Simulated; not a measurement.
All numbers below come from an electronic-structure code, DFT PBE, scalar-relativistic, plane waves, PAW. All cells share a 420 eV cutoff and Γ-centred k meshes spaced at most about 0.3 Å⁻¹ (2π included). No spin polarisation.

Each guess is relaxed in cell and atoms at zero pressure, on a coarse mesh first where it starts far from rest and then on a converged one. The steps can't lower the symmetry of the start, but it can rise. Energies are static (0 K, no zero-point motion).

Two unrelaxed guesses for Te₂Pb₃Se:

A.

```xyz
6
Lattice="-2.2385 2.2385 9.4973 2.2385 -2.2385 9.4973 2.2385 2.2385 -9.4973" Properties=species:S:1:pos:R:3 pbc="T T T"
Te    0.0000    0.0000   15.8287
Te    0.0000    0.0000    3.1658
Pb    0.0000    0.0000   12.6631
Pb    0.0000    0.0000    6.3315
Pb    0.0000    0.0000    0.0000
Se    0.0000    0.0000    9.4973
```

B.

```xyz
6
Lattice="4.4771 0.0000 0.0000 -2.2385 3.8773 0.0000 0.0000 0.0000 10.9665" Properties=species:S:1:pos:R:3 pbc="T T T"
Te    0.0000    2.5848    7.3110
Te    2.2386    1.2924    3.6555
Pb    2.2386    1.2924    9.1387
Pb    0.0000    0.0000    5.4833
Pb    0.0000    2.5848    1.8278
Se    0.0000    0.0000    0.0000
```

Problem. Which guess leads to the lower structure, and by how much?

Solution. B ends lower, by 13 meV/atom. A: I4/mmm at 31.7 Å³/atom → I4/mmm at 33.7 Å³/atom; B: P-3m1 at 31.7 Å³/atom → P-3m1 at 33.5 Å³/atom. Counting Se or Te atoms around Pb (for each partner element, those within 1.25 times its shortest distance or 1.15 times the sum of covalent radii, where it is the nearest in units of that sum or under 1.3), the end of A and the end of B both have Pb 6. End of A. Conventional cell: a = 4.573 Å, c = 19.342 Å. Around Te lie 6 Pb at 3.24–3.32 Å; Pb on a site of symmetry 4mm is surrounded by 1 Se at 3.10 Å and 5 Te at 3.24–3.32 Å; around Se lie 6 Pb at 3.10–3.23 Å; 1 more site not described. End of B. Conventional cell: a = 4.560 Å, c = 11.172 Å. Around Te lie 6 Pb at 3.27 Å; Pb on a site of symmetry 3m has 3 Se at 3.14 Å and 3 Te at 3.27 Å; Se is surrounded by 6 Pb at 3.14 Å; 1 more site not described.

Cells without such a test can be saddle points. Shaken at random and relaxed again, the end of B came back. Spin–orbit coupling, which can matter for Pb and Te, is left out.
